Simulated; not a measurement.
Theory: DFT PBE, scalar-relativistic, plane waves, PAW. Settings: cutoff 420 eV, Γ-centred meshes spaced at most about 0.3 Å⁻¹, and about 0.25 Å⁻¹ or finer for metals (2π included), Gaussian smearing. Collinear spin in cells that started with moments and kept them past the coarse steps, no spin elsewhere.

All energies are static (0 K, no zero-point motion).

Compare these two cells of WF5, each relaxed at this level.

1. (site moments W 1.9; F 0.2 (×3) μB)

```
CELL_PARAMETERS angstrom
3.97241 0.00000 0.00000
-1.98620 3.44021 0.00000
0.00000 0.00000 5.00362
ATOMIC_POSITIONS crystal
W 0.00000 0.00000 0.00000
F 0.50000 0.50000 0.50000
F 0.00000 0.50000 0.50000
F 0.50000 0.00000 0.50000
F 0.66667 0.33333 0.00000
F 0.33333 0.66667 0.00000
```

2. (no spin)

```
CELL_PARAMETERS angstrom
4.30692 0.00000 0.00000
-2.15346 3.72990 0.00000
0.00000 0.00000 3.43939
ATOMIC_POSITIONS crystal
W 0.00000 0.00000 0.50000
F 0.00000 0.28673 0.00000
F 0.71327 0.71327 0.00000
F 0.28673 0.00000 0.00000
F 0.66667 0.33333 0.50000
F 0.33333 0.66667 0.50000
```

Task: Which form is favoured at zero pressure, and by what margin per atom?

Result: Cell 2 is lower, by 1.17 eV/atom. Cell 1 has space group P6/mmm (No. 191), 11.4 Å³/atom and no gap on its mesh; cell 2 has space group P-62m (No. 189), 9.2 Å³/atom and no gap. Counting F atoms around W (those within 1.25 times the shortest such distance or 1.15 times the sum of covalent radii; a plus sign parts nearer from farther groups), cell 1 has W 6 and cell 2 has W 6+6. Their magnetic states differ too. Both come from invented guesses. A third cell relaxed alike, in I4/m, lies 1.03 eV/atom below the lower of the two.

Weakly bound directions are ill-defined at this level, which has no dispersion term (P6/mmm), and this can change margins and order among such cells. These runs have no spin–orbit coupling, which can matter for W. In P-62m an odd number of electrons in the primitive cell allows no gap without spin; a larger cell or a magnetic state could open one. A magnetic state wasn't ruled out in cells without spin, among them P-62m. Another magnetic order may lie lower. Cells relaxed within their symmetry can be saddle points.

The P-62m cell is favoured by 1.17 eV/atom, chiefly because all its fluorine is bound to tungsten. In P6/mmm only two of the five fluorines per formula unit lie near the metal. The other three form a separate sheet between the W layers, too far from W to bond and too far from one another for normal F–F single bonds. That forfeits much of the strong, polar W–F bonding that drives fluoride formation. The W moment, larger than expected for d¹ W(V), and the small moments on three fluorines suggest incomplete charge transfer, with holes left in F p states.

P-62m is also the denser cell, so moderate compression should not reverse the order. Its 6+6 environment is nevertheless crowded, with the outer fluorines only weakly bound. Known WF5 instead consists of tetramers in which fluorine-bridged W is octahedrally coordinated. Together with the much lower I4/m cell, this marks the comparison as one between two unfavourable packings, not a prediction of the ground-state structure.

Timing: 3 of the runs behind this (PBE cell relaxation; inputs of 6 atoms) needed 37 s to 1.8 min of wall time each, on one thread of Intel Xeon 6975P-C (Granite Rapids). Launch command: `dft run input.yaml --threads 1 --pin off --max-ram 2560MiB --backend cpu --events-out ev --progress --plain --runs-dir out`. The hosts were shared with other jobs. The program was a development build.
